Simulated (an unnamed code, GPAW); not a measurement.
# Geometry or basis: what sets the conductance of furan-2,5-dithiol between two Pt chains, part 3 of 4

How well does furan-2,5-dithiol between two Pt chains conduct once its atoms have relaxed, and how much do cheaper levels lose?

GPAW 26.7.0 and the unnamed code; unnamed-code plane waves; relaxation of the junction with the lead ends held; PAW set soft_1 (the session's first sound run).

So far, transmission at the Fermi level (one spin): step 3 (plane waves, PBE) 0.261.

### Step 4. GPAW, dzp

The script solves lead and junction separately, takes H and S in the orbital basis, and joins semi-infinite leads through their self-energies; the dzp basis is the working standard.

This step: GPAW LCAO, PAW setups; Landauer transmission from Green's functions with principal layers (ASE), zero bias (GPAW 26.7.0).

Contents of run.py:

```python
import json
import numpy as np
from ase import Atoms
from ase.transport.calculators import TransportCalculator
from gpaw import GPAW, FermiDirac
from gpaw.lcao.tools import get_lcao_hamiltonian
from scipy.linalg import eigh

# The junction with lead layers at both ends, along the third cell vector
device = Atoms(
    ['Pt', 'Pt', 'Pt', 'Pt', 'Pt', 'Pt', 'Pt', 'Pt', 'S', 'C', 'O', 'H', 'C', 'C', 'C', 'S', 'H', 'Pt', 'Pt', 'Pt', 'Pt', 'Pt', 'Pt', 'Pt', 'Pt'],
    positions=[
        [7.04403, 4.50000, 1.20000],
        [7.04403, 4.50000, 3.60000],
        [7.04403, 4.50000, 6.00000],
        [7.04403, 4.50000, 8.40000],
        [7.04403, 4.50000, 10.80000],
        [7.04403, 4.50000, 13.20000],
        [5.95061, 4.50069, 15.32806],
        [6.64674, 4.48626, 17.66708],
        [5.36865, 4.49521, 19.42658],
        [5.68264, 4.49357, 21.10709],
        [6.85998, 4.47826, 21.81960],
        [3.54898, 4.52240, 21.72400],
        [4.59258, 4.50918, 22.02100],
        [6.52084, 4.48491, 23.18108],
        [5.11407, 4.50402, 23.29594],
        [7.76690, 4.47020, 24.33971],
        [4.58016, 4.51161, 24.24076],
        [7.14206, 4.49820, 26.45468],
        [8.06977, 4.40064, 28.70554],
        [7.04403, 4.50000, 30.87067],
        [7.04403, 4.50000, 33.27067],
        [7.04403, 4.50000, 35.67067],
        [7.04403, 4.50000, 38.07067],
        [7.04403, 4.50000, 40.47067],
        [7.04403, 4.50000, 42.87067]],
    cell=[[14.08806, 0.0, 0.0], [0.0, 9.0, 0.0], [0.0, 0.0, 44.07067]],
    pbc=True)

# One principal layer of the lead: the first 5 atoms of the device
lead = Atoms(
    ['Pt', 'Pt', 'Pt', 'Pt', 'Pt'],
    positions=[
        [7.04403, 4.50000, 1.20000],
        [7.04403, 4.50000, 3.60000],
        [7.04403, 4.50000, 6.00000],
        [7.04403, 4.50000, 8.40000],
        [7.04403, 4.50000, 10.80000]],
    cell=[[14.08806, 0.0, 0.0], [0.0, 9.0, 0.0], [0.0, 0.0, 12.0]],
    pbc=True)

settings = dict(mode='lcao', basis='dzp', xc='PBE', h=0.18,
                occupations=FermiDirac(0.1), maxiter=250,
                mixer=dict(beta=0.1, nmaxold=8, weight=100.0),
                convergence=dict(density=0.0001))
energies = np.arange(-2, 2 + 1e-9, 0.025)
eta = 0.0001
n1, n2 = 1, 1
# k and -k transmit alike, so half of the mesh across the current serves
mesh = [(i, j) for i in range(n1) for j in range(n2) if (i, j) <= (-i % n1, -j % n2)]
weights = np.array([1 if (i, j) == (-i % n1, -j % n2) else 2 for i, j in mesh]) / (n1 * n2)

# [... helper functions left out ...]
fermi_lead = ground_state(lead, (1, 1, 10), 'lead.txt')
fermi_device = ground_state(device, (1, 1, 2), 'device.txt')
# [... loop over the mesh left out, but for ...]
        # Shift the lead onto the potential of the device's first layer
        shift = ((H[:, 0, 0] - H0[:, 0, 0]) / S0[0, 0]).real.mean()
# [...]
kT = 8.617333e-5 * 300
bias = [0.1, 0.2, 0.5, 1.0, 1.5, 2.0]
# [... integrals and printing left out ...]
```

The run is started by

```bash
$ OMP_NUM_THREADS=1 OPENBLAS_NUM_THREADS=1 python run.py
```

Numbers of over 12 decimals in the logs are rounded to 6 here.

What it wrote:

```text
basis functions: device 533, principal layer 135
Fermi level: lead -5.0242 eV, device -4.7274 eV; lead shifted by 0.0022 eV
largest coupling past the next layer 8.09e-06 eV, largest misfit of the first layer 0.139 eV
  E-E_F (eV)   T (one spin)  [channel counts left out]
    -2.000    8.8570e-01
    -1.975    8.8565e-01
    -1.950    8.8527e-01
    -1.925    8.8498e-01
    -1.900    8.8526e-01
    -1.875    8.8662e-01
    -1.850    8.8960e-01
    -1.825    8.9483e-01
    -1.800    9.0291e-01
    -1.775    9.1433e-01
    -1.750    9.2908e-01
    -1.725    9.4622e-01
    -1.700    9.6328e-01
    -1.675    9.7636e-01
    -1.650    9.8165e-01
    -1.625    9.7758e-01
[...]
1.825    1.5669e-04
     1.850    1.5103e-04
     1.875    1.4503e-04
     1.900    1.3864e-04
     1.925    1.3181e-04
     1.950    1.2450e-04
     1.975    1.1664e-04
     2.000    1.0821e-04
conductance at 300 K: 0.26551 G0 a cell; thermopower 69.25 uV/K
current from the zero-bias T(E) at 0.1 V: 2.1479 uA
current from the zero-bias T(E) at 0.2 V: 4.7975 uA
current from the zero-bias T(E) at 0.5 V: 16.106 uA
current from the zero-bias T(E) at 1.0 V: 33.761 uA
current from the zero-bias T(E) at 1.5 V: 55.73 uA
current from the zero-bias T(E) at 2.0 V: 64.563 uA
```

This step gave:

- conductance: 0.2655 G₀
- thermopower: 69.25 μV/K
- largest coupling past the next principal layer: 8.09e-6 eV
- largest misfit of the first principal layer: 0.1391 eV
- shift that aligns the lead: 0.002190 eV
- basis functions of the junction: 533
- basis functions of a principal layer: 135
- transmission at the Fermi level (one spin): 0.2328

One spin. Table of transmission, zone mean by energy, zero at the Fermi level:

energy (eV), transmission, zone mean and a bar:
```
   -2.000       0.89 ##########################
   -1.800       0.90 ##########################
   -1.600       0.97 ############################
   -1.400       1.03 ##############################
   -1.375       1.04 ##############################
   -1.200       0.56 ################
   -1.000       0.22 ######
   -0.800       0.60 #################
   -0.600       0.99 #############################
   -0.575       1.01 #############################
   -0.400       0.59 #################
   -0.250       1.02 #############################
   -0.200       1.01 #############################
    0.000       0.23 #######
    0.200       0.08 ##
    0.400       0.12 ####
    0.525       0.88 ##########################
    0.600       0.16 #####
    0.800       0.00 
    1.000       0.00 
    1.200       0.00 
    1.400       0.00 
    1.600       0.00 
    1.800       0.00 
    2.000       0.00
```

Not self-consistent under bias; the bias window is split evenly. Current through one cell, from the zero-bias transmission against bias:

```tsv
bias (V)	current through one cell, from the zero-bias transmission (μA)
0.100	2.15
0.200	4.80
0.500	16.1
1.000	33.8
1.500	55.7
2.000	64.6
```

Table of transmission of the three most open eigenchannels by energy, zero at the Fermi level:

```tsv
energy (eV)	channel 1	channel 2	channel 3
-2.000	0.874	0.0119	1.5e-5
-1.900	0.861	0.0242	2.8e-5
-1.800	0.847	0.0560	5.5e-5
-1.700	0.845	0.118	1.2e-4
-1.600	0.867	0.0988	3.1e-4
-1.500	0.913	0.0831	8.2e-4
-1.400	0.972	0.0620	0.00124
-1.300	0.931	0.0520	0.00113
-1.200	0.495	0.0615	0.00121
-1.100	0.205	0.0884	0.00140
-1.000	0.168	0.0548	0.00183
-0.900	0.311	0.0699	0.00262
-0.800	0.556	0.0447	0.00243
-0.700	0.834	0.0280	0.00194
-0.600	0.970	0.0229	0.00158
-0.500	0.843	0.0191	0.00119
-0.400	0.576	0.0172	8.4e-4
-0.300	0.730	0.0228	6.0e-4
-0.200	0.989	0.0171	3.1e-4
-0.100	0.653	0.00835	2.0e-4
0.000	0.226	0.00619	1.1e-4
0.100	0.110	0.00486	6.3e-5
0.200	0.0781	0.00380	3.0e-5
0.300	0.0776	0.00250	4.2e-6
0.400	0.120	0.00238	3.3e-7
0.500	0.503	0.00267	1.6e-7
0.600	0.153	0.00300	5.1e-8
0.700	0.00608	0.00314	5.6e-9
0.800	0.00113	8.4e-12	0
0.900	6.8e-4	0	0
1.000	4.9e-4	0	0
1.100	3.8e-4	0	0
1.200	3.2e-4	0	0
1.300	2.8e-4	1.1e-12	0
1.400	2.4e-4	1.7e-12	0
1.500	2.2e-4	2.5e-12	0
1.600	2.0e-4	3.6e-12	0
1.700	1.8e-4	5.3e-12	0
1.800	1.6e-4	7.8e-12	0
1.900	1.4e-4	1.2e-11	0
2.000	1.1e-4	2.0e-11	0
```

At the Fermi level T is 0.233 against 0.261 in plane waves. Couplings past the next layer reach 8.1e-6 eV, small enough to drop; the matrix elements of the cell's first layer differ from the bulk lead's by up to 0.14 eV. That layer keeps its own values in the calculation, and only beyond it is the lead taken as perfect. The Fermi levels of lead and junction count from different zeros of potential, one for each periodic cell; with both set to zero, the small remaining shift is what aligns them. Without spin-orbit coupling, which is large for these atoms, channel counts and T are those of the scalar-relativistic bands. By hand: G = 0.2655 × 77.48 μS = 20.6 μS, a resistance of 48.6 kΩ; at 0.1 V a linear junction would pass 2.06 μA, and the integral over the bias window gives 2.15 μA. Mott's formula, S = -(π²/3)(k_B²T/e) d ln T/dE, has the prefactor 7.33 μV/K·eV at 300 K; T = 0.2969 at -0.025 eV and 0.1875 at 0.025 eV give a slope of -9.19 per eV and S = 67.4 μV/K, beside 69.3 μV/K from the thermal integral, which interpolates the same grid.

### Step 5. GPAW, szp: basis = "szp(dzp)"

The second zeta is dropped, the polarisation orbitals stay.

run.py, as its differences from that of step 4:

```diff
@@ -52,3 +52,3 @@
 
-settings = dict(mode='lcao', basis='dzp', xc='PBE', h=0.18,
+settings = dict(mode='lcao', basis='szp(dzp)', xc='PBE', h=0.18,
                 occupations=FermiDirac(0.1), maxiter=250,
```

What it wrote:

```text
basis functions: device 311, principal layer 75
Fermi level: lead -5.1519 eV, device -4.9859 eV; lead shifted by 0.0020 eV
largest coupling past the next layer 8.13e-06 eV, largest misfit of the first layer 0.143 eV
  E-E_F (eV)   T (one spin)  [channel counts left out]
    -2.000    9.3907e-01
    -1.975    9.3718e-01
    -1.950    9.3579e-01
[...]
1.975    7.7812e-05
     2.000    7.3163e-05
conductance at 300 K: 0.22795 G0 a cell; thermopower 62.75 uV/K
current from the zero-bias T(E) at 0.1 V: 1.8432 uA
current from the zero-bias T(E) at 0.2 V: 4.1394 uA
current from the zero-bias T(E) at 0.5 V: 15.212 uA
current from the zero-bias T(E) at 1.0 V: 36.283 uA
current from the zero-bias T(E) at 1.5 V: 54.296 uA
current from the zero-bias T(E) at 2.0 V: 61.835 uA
```

Numbers from this step:

| Item | Value |
| --- | --- |
| conductance | 0.2279 G₀ |
| thermopower | 62.75 μV/K |
| largest coupling past the next principal layer | 8.13e-6 eV |
| largest misfit of the first principal layer | 0.1426 eV |
| shift that aligns the lead | 0.001975 eV |
| basis functions of the junction | 311 |
| basis functions of a principal layer | 75 |
| transmission at the Fermi level (one spin) | 0.2015 |

One spin. The transmission, zone mean by energy, zero at the Fermi level:

```tsv
energy (eV)	transmission, zone mean
-2.000	0.939
-1.900	0.936
-1.800	0.953
-1.700	1.01
-1.600	1.09
-1.575	1.09
-1.500	1.06
-1.400	1.02
-1.300	0.854
-1.200	0.441
-1.100	0.256
-1.000	0.176
-0.900	0.297
-0.800	0.531
-0.700	0.878
-0.600	1.02
-0.500	0.772
-0.400	0.587
-0.300	0.792
-0.250	1.03
-0.200	1.00
-0.100	0.538
0.000	0.202
0.100	0.117
0.200	0.104
0.300	0.154
0.400	0.715
0.425	0.989
0.500	0.115
0.600	0.0115
0.700	0.00134
0.800	6.0e-4
0.900	4.0e-4
1.000	2.9e-4
1.100	2.4e-4
1.200	2.0e-4
1.300	1.7e-4
1.400	1.5e-4
1.500	1.4e-4
1.600	1.3e-4
1.700	1.2e-4
1.800	1.0e-4
1.900	9.0e-5
2.000	7.3e-5
```

The conductance, 0.228 G₀, lies 14 % below that of the dzp run.

### Step 6. GPAW, sz: basis = "sz(dzp)"

The minimal basis is the cheapest rung: no second zeta and no polarisation.

run.py, as its differences from that of step 5:

```diff
@@ -52,3 +52,3 @@
 
-settings = dict(mode='lcao', basis='szp(dzp)', xc='PBE', h=0.18,
+settings = dict(mode='lcao', basis='sz(dzp)', xc='PBE', h=0.18,
                 occupations=FermiDirac(0.1), maxiter=250,
```

What it wrote:

```text
basis functions: device 222, principal layer 60
Fermi level: lead -5.1749 eV, device -5.0619 eV; lead shifted by 0.0037 eV
largest coupling past the next layer 8.11e-06 eV, largest misfit of the first layer 0.056 eV
  E-E_F (eV)   T (one spin)  [channel counts left out]
    -2.000    9.4274e-01
    -1.975    9.4274e-01
    -1.950    9.4358e-01
[...]
1.975    5.1887e-04
     2.000    5.2229e-04
conductance at 300 K: 0.25173 G0 a cell; thermopower 56.12 uV/K
current from the zero-bias T(E) at 0.1 V: 2.0346 uA
current from the zero-bias T(E) at 0.2 V: 4.5634 uA
current from the zero-bias T(E) at 0.5 V: 17.111 uA
current from the zero-bias T(E) at 1.0 V: 39.745 uA
current from the zero-bias T(E) at 1.5 V: 51.724 uA
current from the zero-bias T(E) at 2.0 V: 56.058 uA
```

Numbers from this step:

| Quantity | Value |
| --- | --- |
| conductance | 0.2517 G₀ |
| thermopower | 56.12 μV/K |
| largest coupling past the next principal layer | 8.11e-6 eV |
| largest misfit of the first principal layer | 0.05600 eV |
| shift that aligns the lead | 0.003710 eV |
| basis functions of the junction | 222 |
| basis functions of a principal layer | 60 |
| transmission at the Fermi level (one spin) | 0.2227 |

One spin. Transmission, zone mean against energy, zero at the Fermi level:

```tsv
energy (eV)	transmission, zone mean
-2.000	0.943
-1.900	0.948
-1.800	0.976
-1.700	1.02
-1.625	1.05
-1.600	1.04
-1.500	1.02
-1.400	0.997
-1.300	0.865
-1.200	0.532
-1.100	0.239
-1.000	0.184
-0.900	0.190
-0.800	0.251
-0.700	0.380
-0.600	0.648
-0.500	1.03
-0.400	0.727
-0.300	0.814
-0.250	1.04
-0.200	1.02
-0.100	0.571
0.000	0.223
0.100	0.150
0.200	0.189
0.300	0.722
0.325	0.982
0.400	0.144
0.500	0.0179
0.600	0.00648
0.700	0.00305
0.800	0.00165
0.900	0.00115
1.000	8.9e-4
1.100	7.4e-4
1.200	6.4e-4
1.300	5.8e-4
1.400	5.4e-4
1.500	5.1e-4
1.600	5.0e-4
1.700	5.0e-4
1.800	5.0e-4
1.900	5.1e-4
2.000	5.2e-4
```

The conductance, 0.252 G₀, lies 5.2 % below that of the dzp run.

### Step 7. revPBE in the dzp basis: xc = "revPBE"

Back in the dzp basis, the functional changes from PBE to revPBE, to set the spread between functionals beside that between bases.

run.py, as its differences from that of step 6:

```diff
@@ -52,3 +52,3 @@
 
-settings = dict(mode='lcao', basis='sz(dzp)', xc='PBE', h=0.18,
+settings = dict(mode='lcao', basis='dzp', xc='revPBE', h=0.18,
                 occupations=FermiDirac(0.1), maxiter=250,
```

What it wrote:

```text
basis functions: device 533, principal layer 135
Fermi level: lead -4.9267 eV, device -4.6337 eV; lead shifted by 0.0025 eV
largest coupling past the next layer 8.03e-06 eV, largest misfit of the first layer 0.136 eV
  E-E_F (eV)   T (one spin)  [channel counts left out]
    -2.000    8.8104e-01
    -1.975    8.8088e-01
    -1.950    8.8034e-01
[...]
1.975    1.2908e-04
     2.000    1.2109e-04
conductance at 300 K: 0.26218 G0 a cell; thermopower 67.71 uV/K
current from the zero-bias T(E) at 0.1 V: 2.1183 uA
current from the zero-bias T(E) at 0.2 V: 4.7224 uA
current from the zero-bias T(E) at 0.5 V: 16.022 uA
current from the zero-bias T(E) at 1.0 V: 33.905 uA
current from the zero-bias T(E) at 1.5 V: 55.936 uA
current from the zero-bias T(E) at 2.0 V: 65.09 uA
```

This step gave:

```
conductance                                    : 0.2622 G₀
thermopower                                    : 67.71 μV/K
largest coupling past the next principal layer : 8.03e-6 eV
largest misfit of the first principal layer    : 0.1359 eV
shift that aligns the lead                     : 0.002518 eV
basis functions of the junction                : 533
basis functions of a principal layer           : 135
transmission at the Fermi level (one spin)     : 0.2310
```

The conductance, 0.262 G₀, lies 1.3 % below that of the dzp run.

### Step 8. The structure as built: geometry = "as built"

The dzp basis with PBE on the structure as first built shows what the relaxation was worth.

run.py, as its differences from that of step 7:

```diff
@@ -18,15 +18,15 @@
         [7.04403, 4.50000, 13.20000],
-        [5.95061, 4.50069, 15.32806],
-        [6.64674, 4.48626, 17.66708],
-        [5.36865, 4.49521, 19.42658],
-        [5.68264, 4.49357, 21.10709],
-        [6.85998, 4.47826, 21.81960],
-        [3.54898, 4.52240, 21.72400],
-        [4.59258, 4.50918, 22.02100],
-        [6.52084, 4.48491, 23.18108],
-        [5.11407, 4.50402, 23.29594],
-        [7.76690, 4.47020, 24.33971],
-        [4.58016, 4.51161, 24.24076],
-        [7.14206, 4.49820, 26.45468],
-        [8.06977, 4.40064, 28.70554],
+        [7.04403, 4.50000, 15.60000],
+        [7.04403, 4.50000, 18.00000],
+        [5.00476, 4.49998, 19.16786],
+        [5.26087, 4.49998, 20.88636],
+        [6.51182, 4.49999, 21.42646],
+        [3.25000, 4.49999, 21.76730],
+        [4.32340, 4.49999, 21.89670],
+        [6.38317, 4.49999, 22.78443],
+        [5.04404, 4.50000, 23.11671],
+        [7.76994, 4.49999, 23.83560],
+        [4.63219, 4.50001, 24.11600],
+        [7.04403, 4.50000, 26.07067],
+        [7.04403, 4.50000, 28.47067],
         [7.04403, 4.50000, 30.87067],
@@ -52,3 +52,3 @@
 
-settings = dict(mode='lcao', basis='dzp', xc='revPBE', h=0.18,
+settings = dict(mode='lcao', basis='dzp', xc='PBE', h=0.18,
                 occupations=FermiDirac(0.1), maxiter=250,
```

What it wrote:

```text
basis functions: device 533, principal layer 135
Fermi level: lead -5.0242 eV, device -4.7500 eV; lead shifted by -0.0038 eV
largest coupling past the next layer 8.09e-06 eV, largest misfit of the first layer 0.095 eV
  E-E_F (eV)   T (one spin)  [channel counts left out]
    -2.000    3.6001e-01
    -1.975    3.4831e-01
    -1.950    3.3788e-01
[...]
1.975    8.2573e-04
     2.000    7.6795e-04
conductance at 300 K: 0.63805 G0 a cell; thermopower -15.24 uV/K
current from the zero-bias T(E) at 0.1 V: 4.9105 uA
current from the zero-bias T(E) at 0.2 V: 9.6293 uA
current from the zero-bias T(E) at 0.5 V: 21.341 uA
current from the zero-bias T(E) at 1.0 V: 40.847 uA
current from the zero-bias T(E) at 1.5 V: 55.084 uA
current from the zero-bias T(E) at 2.0 V: 66.199 uA
```

Numbers from this step:

```
conductance                                    : 0.6380 G₀
thermopower                                    : -15.24 μV/K
largest coupling past the next principal layer : 8.09e-6 eV
largest misfit of the first principal layer    : 0.09468 eV
shift that aligns the lead                     : -0.003819 eV
transmission at the Fermi level (one spin)     : 0.6505
```

One spin. The transmission, zone mean by energy, zero at the Fermi level:

```tsv
energy (eV)	transmission, zone mean
-2.000	0.360
-1.900	0.320
-1.800	0.295
-1.700	0.280
-1.600	0.276
-1.500	0.280
-1.400	0.292
-1.300	0.208
-1.200	0.759
-1.100	0.442
-1.000	0.441
-0.900	0.562
-0.800	0.630
-0.700	0.641
-0.600	0.596
-0.500	0.767
-0.425	0.919
-0.400	0.904
-0.300	0.263
-0.200	0.266
-0.100	0.466
0.000	0.651
0.100	0.729
0.200	0.679
0.300	0.533
0.400	0.349
0.500	0.195
0.600	0.0965
0.700	0.0281
0.800	0.00866
0.900	0.00740
1.000	0.00625
1.100	0.00524
1.200	0.00437
1.300	0.00363
1.400	0.00300
1.500	0.00247
1.600	0.00201
1.700	0.00163
1.800	0.00130
1.900	0.00101
2.000	7.7e-4
```

The conductance, 0.638 G₀, lies 140 % above that of the dzp run.

### Step 9. All levels side by side

Times are wall times on the hardware named with each run. The series side by side:

```tsv
no.	run	conductance (G₀)	time	memory (GiB)
1	pw PBE	0.2841	2.9 h	6.6
2	dzp	0.2655	-	-
3	szp	0.2279	-	-
4	sz	0.2517	-	-
5	dzp revPBE	0.2622	-	-
6	asbuilt	0.6380	-	-
```

(Part 3 of 4 ends here.)

[Logs are printed without paths, hosts, clocks, repeated set-up lines and the standing remarks that a program may print on its own settings, such as how far it seeks lower states.]

[Hosts, paths, dates, database ids (printed as entryN), source tags and the programs' standing remarks are cut or masked in the printed files.]
